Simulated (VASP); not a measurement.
# NaF in VASP: relaxation of the atoms with PBE

Aim: the relaxation of the atoms of NaF with PBE.

Program: VASP 6.6.1. These are calculated values, not measurements. Logs are shortened: lines on timing, memory, paths and dates and some standing lists are left out, and cuts for length are marked.

### 1 Starting point

The cell holds a slab with vacuum, 22 atoms: a = 3.319 Å, b = 4.694 Å, c = 30.595 Å, α = 90.00°, β = 90.00°, γ = 90.00°.

The cell was built by a generator and needn't be a form met in nature.

### 2 Relaxation of the atoms, PBE

INCAR

```
PREC = Accurate
ENCUT = 520
EDIFF = 1E-6
ISMEAR = 0
SIGMA = 0.03
LREAL = False
LASPH = True
NELM = 120
ALGO = Normal
ISIF = 2
LWAVE = False
LCHARG = False
LDIPOL = True
IDIPOL = 3
DIPOL = 0.5 0.5 0.500
GGA = PE
IBRION = 2
NSW = 90
EDIFFG = -0.01
KPAR = 8
```

KPOINTS

```
regular mesh
0
Gamma
  8 6 1
```

POSCAR

```
NaF
1.0
    3.3190602400      0.0000000000      0.0000000000
    0.0000000000      4.6938600000      0.0000000000
    0.0000000000      0.0000000000     30.5952788900
Na F
11 11
Direct
    0.0000000000      0.0000000000      0.2287934700
    0.5000000000      0.5000000000      0.2830364300
    0.0000000000      0.0000000000      0.3372760800
    0.5000000000      0.5000000000      0.3915190400
    0.0000000000      0.0000000000      0.4457586900
    0.5000000000      0.5000000000      0.5000016600
    1.0000000000      0.0000000000      0.5542413100
    0.5000000000      0.5000000000      0.6084842700
    0.0000000000      0.0000000000      0.6627239200
    0.5000000000      0.5000000000      0.7169668800
    0.0000000000      0.0000000000      0.7712065300
    0.0000000000      0.5000000000      0.2287934700
    0.5000000000      0.0000000000      0.2830364300
    0.0000000000      0.5000000000      0.3372760800
    0.5000000000      0.0000000000      0.3915190400
    0.0000000000      0.5000000000      0.4457586900
    0.5000000000      0.0000000000      0.5000016600
    1.0000000000      0.5000000000      0.5542413100
    0.5000000000      0.0000000000      0.6084842700
    0.0000000000      0.5000000000      0.6627239200
    0.5000000000      0.0000000000      0.7169668800
    0.0000000000      0.5000000000      0.7712065300
```

Potentials or basis: VASP PAW PBE potentials, release 64 (Na_pv, F).

Command:

```console
cat potpaw_PBE.64/Na_pv/POTCAR potpaw_PBE.64/F/POTCAR > POTCAR
mpirun -np 8 vasp_std > vasp.out
```

OUTCAR:

```text
PREC = Accurate
   ENCUT = 520
   EDIFF = 1E-6
   ISMEAR = 0
   LREAL = False
   LASPH = True
   NELM = 120
   ISIF = 2
   GGA = PE
   IBRION = 2
   NSW = 90
   EDIFFG = -0.01

 ion  position               nearest neighbor table
   1  0.000  0.000  0.229-  12 2.35  12 2.35  13 2.35  13 2.35
   2  0.500  0.500  0.283-  14 2.35  14 2.35  13 2.35  13 2.35  12 2.35  12 2.35
   3  0.000  0.000  0.337-  13 2.35  13 2.35  14 2.35  14 2.35  15 2.35  15 2.35
   4  0.500  0.500  0.392-  16 2.35  16 2.35  15 2.35  15 2.35  14 2.35  14 2.35
   5  0.000  0.000  0.446-  15 2.35  15 2.35  16 2.35  16 2.35  17 2.35  17 2.35
   6  0.500  0.500  0.500-  18 2.35  18 2.35  17 2.35  17 2.35  16 2.35  16 2.35
   7  0.000  0.000  0.554-  17 2.35  17 2.35  18 2.35  18 2.35  19 2.35  19 2.35
   8  0.500  0.500  0.608-  20 2.35  20 2.35  19 2.35  19 2.35  18 2.35  18 2.35
   9  0.000  0.000  0.663-  19 2.35  19 2.35  20 2.35  20 2.35  21 2.35  21 2.35
  10  0.500  0.500  0.717-  22 2.35  22 2.35  21 2.35  21 2.35  20 2.35  20 2.35
  11  0.000  0.000  0.771-  21 2.35  21 2.35  22 2.35  22 2.35
  12  0.000  0.500  0.229-   1 2.35   1 2.35   2 2.35   2 2.35
  13  0.500  0.000  0.283-   3 2.35   3 2.35   2 2.35   2 2.35   1 2.35   1 2.35
  14  0.000  0.500  0.337-   2 2.35   2 2.35   3 2.35   3 2.35   4 2.35   4 2.35
  15  0.500  0.000  0.392-   5 2.35   5 2.35   4 2.35   4 2.35   3 2.35   3 2.35
  16  0.000  0.500  0.446-   4 2.35   4 2.35   5 2.35   5 2.35   6 2.35   6 2.35
  17  0.500  0.000  0.500-   7 2.35   7 2.35   6 2.35   6 2.35   5 2.35   5 2.35
  18  0.000  0.500  0.554-   6 2.35   6 2.35   7 2.35   7 2.35   8 2.35   8 2.35
  19  0.500  0.000  0.608-   9 2.35   9 2.35   8 2.35   8 2.35   7 2.35   7 2.35
  20  0.000  0.500  0.663-   8 2.35   8 2.35   9 2.35   9 2.35  10 2.35  10 2.35
  21  0.500  0.000  0.717-  11 2.35  11 2.35  10 2.35  10 2.35   9 2.35   9 2.35
  22  0.000  0.500  0.771-  10 2.35  10 2.35  11 2.35  11 2.35

  LATTYP: Found a simple orthorhombic cell.
 ALAT       =     3.3190602400
 B/A-ratio  =     1.4142135606
 C/A-ratio  =     9.2180547136

  Lattice vectors:

 A1 = (   3.3190602400,   0.0000000000,   0.0000000000)
 A2 = (   0.0000000000,   4.6938600000,   0.0000000000)
 A3 = (   0.0000000000,   0.0000000000,  30.5952788900)

Analysis of symmetry for initial positions (statically):
=====================================================================
 Subroutine PRICEL returns:
 Original cell was already a primitive cell.

 Routine SETGRP: Setting up the symmetry group for a
 simple orthorhombic supercell.

 Subroutine GETGRP returns: Found  8 space group operations
 (whereof  8 operations were pure point group operations)
 out of a pool of  8 trial point group operations.

The static configuration has the point symmetry D_2h.

Analysis of symmetry for dynamics (positions and initial velocities):
=====================================================================
 Subroutine PRICEL returns:
 Original cell was already a primitive cell.

 Routine SETGRP: Setting up the symmetry group for a
 simple orthorhombic supercell.

 Subroutine GETGRP returns: Found  8 space group operations
 (whereof  8 operations were pure point group operations)
 out of a pool of  8 trial point group operations.

The dynamic configuration has the point symmetry D_2h.

 Subroutine INISYM returns: Found  8 space group operations
 (whereof  8 operations are pure point group operations),
 and found     1 'primitive' translations

----------------------------------------------------------------------------------------

                                     Primitive cell

  volume of cell :     476.6501

  direct lattice vectors                    reciprocal lattice vectors
     3.319060240  0.000000000  0.000000000     0.301290103  0.000000000  0.000000000
     0.000000000  4.693860000  0.000000000     0.000000000  0.213044275  0.000000000
     0.000000000  0.000000000 30.595278890     0.000000000  0.000000000  0.032684781

  length of vectors
     3.319060240  4.693860000 30.595278890     0.301290103  0.213044275  0.032684781

  position of ions in fractional coordinates (direct lattice)
     0.000000000  0.000000000  0.228793470
     0.500000000  0.500000000  0.283036430
     0.000000000  0.000000000  0.337276080
[... 109 lines left out ...]
   ENCUT  =  520.0 eV  38.22 Ry    6.18 a.u.   6.17  8.73 56.89*2*pi/ulx,y,z
   NELM   =    120;   NELMIN=  2; NELMDL= -5     # of ELM steps
   EDIFF  = 0.1E-05   stopping-criterion for ELM
   LREAL  =      F    real-space projection
   EDIFFG = -.1E-01   stopping-criterion for IOM
   NSW    =     90    number of steps for IOM
   IBRION =      2    ionic relax: 0-MD 1-quasi-New 2-CG
   NFREE  =      1    steps in history (QN), initial steepest desc. (CG)
   ISIF   =      2    stress and relaxation
   ISYM   =      2    0-nonsym 1-usesym 2-fastsym
   POTIM  = 0.5000    time-step for ionic-motion
   TEBEG  =    0.0;   TEEND  =   0.0 temperature during run
   PSTRESS=    0.0 pullay stress
   NELECT =     154.0000    total number of electrons
   NUPDOWN=      -1.0000    fix difference up-down
   EMIN   =  10.00;   EMAX   =-10.00  energy-range for DOS
   EFERMI =   0.00;   METHOD = LEGACY
   ISMEAR =     0;   SIGMA  =   0.03  broadening in eV -4-tet -1-fermi 0-gaus
   EFERMI_NEDOS =   21; number of points for ismear=-14 and -15
   IALGO  =     38    algorithm
   IMIX   =      4    mixing-type and parameters
     AMIX     =   0.40;   BMIX     =  1.00
     AMIX_MAG =   1.60;   BMIX_MAG =  1.00
  volume/ion in A,a.u.               =      21.67       146.21
  Fermi-wavevector in a.u.,A,eV,Ry     =   1.123350  2.122824 17.169406  1.261916
  Thomas-Fermi vector in A             =   2.260016
   LORBIT       =      0    0 simple, 1 ext, 2 COOP (PROOUT), +10 PAW based schemes
   GGA     = PE    functional components
   LHFCALC =     F    Hartree Fock is set to
   AEXX    =    0.0000 exact exchange contribution
   IVDW    =     0    specifies the selected vdW correction
   LEPSILON=     F    determine dielectric tensor
   LRPA    =     F    only Hartree local field effects (RPA)
 conjugate gradient relaxation of ions
 non-spin polarized calculation
 Gauss-broadening in eV      SIGMA  =   0.03
  energy-cutoff  :      520.00
  volume of cell :      476.65
 maximum number of plane-waves:     12886
 NGX is ok and might be reduce to    28
   NGX = 13   NGY = 17   NGZ =113

--------------------------------------- Ionic step        1  -------------------------------------------

 number of electron     154.0000125 magnetization

 Free energy of the ion-electron system (eV)
  ---------------------------------------------------
  ext. energy  EPLUGINS =         0.00000000
  ---------------------------------------------------
  free energy    TOTEN  =       -93.00017784 eV

  energy without entropy =      -93.00017784  energy(sigma->0) =      -93.00017784

------------------------ aborting loop because EDIFF is reached ----------------------------------------

  FORCE on cell =-STRESS in cart. coord.  units (eV):
  Direction    XX          YY          ZZ          XY          YZ          ZX
  --------------------------------------------------------------------------------------
  -------------------------------------------------------------------------------------
  Total        1.3182674     -3.9415933     -1.2043482     -0.0000000      0.0000000      0.0000000
  in kB        4.4311293    -13.2489881     -4.0482094     -0.0000000      0.0000000      0.0000000
  external PRESSURE =      -4.2886894 kB  Pullay stress =       0.0000000 kB
[... 149 lines left out ...]
  FREE ENERGIE OF THE ION-ELECTRON SYSTEM (eV)
  ---------------------------------------------------
  free  energy   TOTEN  =       -93.0533845412 eV

  energy  without entropy=      -93.0533845412  energy(sigma->0) =      -93.05338454

[... ionic steps 4 to 10 ...]

--------------------------------------- Ionic step       11  -------------------------------------------

 number of electron     154.0000111 magnetization

------------------------ aborting loop because EDIFF is reached ----------------------------------------
[... 53 lines left out ...]
 number of electron     154.0000112 magnetization

------------------------ aborting loop because EDIFF is reached ----------------------------------------

 vacuum level on the upper side and lower side of the slab       (xc-potential included)        -0.024        -0.001

  FORCE on cell =-STRESS in cart. coord.  units (eV):
  Direction    XX          YY          ZZ          XY          YZ          ZX
  --------------------------------------------------------------------------------------
  -------------------------------------------------------------------------------------
  Total        1.9858470     -3.3878677     -0.3979437      0.0000000      0.0000000      0.0000000
  in kB        6.6750831    -11.3877348     -1.3376193      0.0000000      0.0000000      0.0000000
  external PRESSURE =      -2.0167570 kB  Pullay stress =       0.0000000 kB
[... 43 lines left out ...]
--------------------------------------- Ionic step       13  -------------------------------------------

 number of electron     154.0000111 magnetization

 dipolmoment           0.000000      0.000000     -0.002086 electrons x Angstroem

 Free energy of the ion-electron system (eV)
  ---------------------------------------------------
  ext. energy  EPLUGINS =         0.00000000
  ---------------------------------------------------
  free energy    TOTEN  =       -93.05991256 eV

  energy without entropy =      -93.05991256  energy(sigma->0) =      -93.05991256

 E-fermi :  -3.2450     XC(G=0):  -5.7059

 val. band max:       -3.4253392562   @ k =   0.0000   0.0000   0.0000
 cond. band min:       1.4224232861   @ k =   0.0000   0.0000   0.0000
 fundamental gap:      4.8477625423
 Fermi energy:        -3.2449753631

 k-point     1 :       0.0000    0.0000    0.0000
  band No.  band energies     occupation
      1     -24.2966      2.00000
      2     -24.2734      2.00000
      3     -24.1068      2.00000
      4     -24.0826      2.00000
      5     -24.0310      2.00000
      6     -24.0070      2.00000
[... 1829 lines left out ...]
     88       7.2789      0.00000
     89       7.5207      0.00000
 [bands above 89 left out]

------------------------ aborting loop because EDIFF is reached ----------------------------------------

 vacuum level on the upper side and lower side of the slab       (xc-potential included)        -0.016         0.007

  FORCE on cell =-STRESS in cart. coord.  units (eV):
  Direction    XX          YY          ZZ          XY          YZ          ZX
  --------------------------------------------------------------------------------------
  -------------------------------------------------------------------------------------
  Total        1.9932163     -3.3826683     -0.3892082      0.0000000      0.0000000      0.0000000
  in kB        6.6998539    -11.3702578     -1.3082566      0.0000000      0.0000000      0.0000000
  external PRESSURE =      -1.9928868 kB  Pullay stress =       0.0000000 kB
[... 37 lines left out ...]
  FREE ENERGIE OF THE ION-ELECTRON SYSTEM (eV)
  ---------------------------------------------------
  free  energy   TOTEN  =       -93.0599125585 eV

  energy  without entropy=      -93.0599125585  energy(sigma->0) =      -93.05991256

 reached required accuracy - stopping structural energy minimisation

 vacuum level on the upper side and lower side of the slab         2.768         2.793
```

Run time: 37 min. Hardware: 8 MPI ranks of AMD EPYC 7R13 (Zen 3), shared host; peak memory 0.95 GiB.

Results:

- Free energy: -93.0599 eV
- Energy gained by relaxing: 2.7 meV/atom
- Ionic steps: 13
- Largest force after relaxing: 0.006 eV/Å
- Band gap on the k mesh: 4.85 eV, direct

Forces in eV/Å, atoms in the order of the input:
```
Na   0.000  0.000 -0.001
Na   0.000  0.000 -0.002
Na   0.000  0.000  0.003
Na   0.000  0.000 -0.001
Na   0.000  0.000 -0.006
Na   0.000  0.000  0.000
Na   0.000  0.000  0.006
Na   0.000  0.000  0.001
Na   0.000  0.000 -0.003
Na   0.000  0.000  0.002
Na   0.000  0.000  0.001
F    0.000  0.000  0.002
F    0.000  0.000 -0.001
F    0.000  0.000  0.000
F    0.000  0.000 -0.006
F    0.000  0.000 -0.004
F    0.000  0.000  0.000
F    0.000  0.000  0.004
F    0.000  0.000  0.006
F    0.000  0.000  0.000
F    0.000  0.000  0.001
F    0.000  0.000 -0.002
```

The path:
| step | energy change (eV) | largest force (eV/Å) | pressure (GPa) |
| --- | --- | --- | --- |
| 1 | 0.0000 | 0.3199 | -0.43 |
| 2 | -0.0198 | 0.2565 | -0.40 |
| 3 | -0.0532 | 0.1164 | -0.28 |
| 4 | -0.0550 | 0.0868 | -0.24 |
| 5 | -0.0579 | 0.0481 | -0.22 |
| 6 | -0.0583 | 0.0490 | -0.21 |
| 7 | -0.0589 | 0.0301 | -0.21 |
| 8 | -0.0594 | 0.0264 | -0.20 |
| 9 | -0.0594 | 0.0232 | -0.20 |
| 10 | -0.0596 | 0.0126 | -0.20 |
| 11 | -0.0597 | 0.0142 | -0.20 |
| 12 | -0.0597 | 0.0129 | -0.20 |
| 13 | -0.0597 | 0.0059 | -0.20 |

Final structure:
```
Na F
1.0
     3.31906    0.00000    0.00000
     0.00000    4.69386    0.00000
     0.00000    0.00000   30.59528
Na F
11 11
Direct
  0.00000 0.00000 0.23162
  0.50000 0.50000 0.28076
  0.00000 0.00000 0.33726
  0.50000 0.50000 0.39105
  0.00000 0.00000 0.44572
  0.50000 0.50000 0.50000
  0.00000 0.00000 0.55428
  0.50000 0.50000 0.60896
  0.00000 0.00000 0.66274
  0.50000 0.50000 0.71924
  0.00000 0.00000 0.76838
  0.00000 0.50000 0.22987
  0.50000 0.00000 0.28165
  0.00000 0.50000 0.33691
  0.50000 0.00000 0.39123
  0.00000 0.50000 0.44564
  0.50000 0.00000 0.50000
  0.00000 0.50000 0.55436
  0.50000 0.00000 0.60878
  0.00000 0.50000 0.66309
  0.50000 0.00000 0.71835
  0.00000 0.50000 0.77013
```

Levels at points of the mesh, in eV from the valence-band top:
```
           k point  band 74  band 75  band 76  band 77  band 78  band 79  band 80  band 81
(0.00, 0.00, 0.00)    -0.43    -0.41    -0.02     0.00     4.85     4.88     5.64     6.19
(0.50, 0.00, 0.00)    -0.55    -0.52    -0.30    -0.28     8.21     8.24     8.45     8.48
(0.00, 0.50, 0.00)    -0.38    -0.36    -0.04    -0.02     6.23     6.25     7.33     7.40
(0.50, 0.50, 0.00)    -0.62    -0.59    -0.33    -0.30     8.65     8.67     9.65     9.68
```
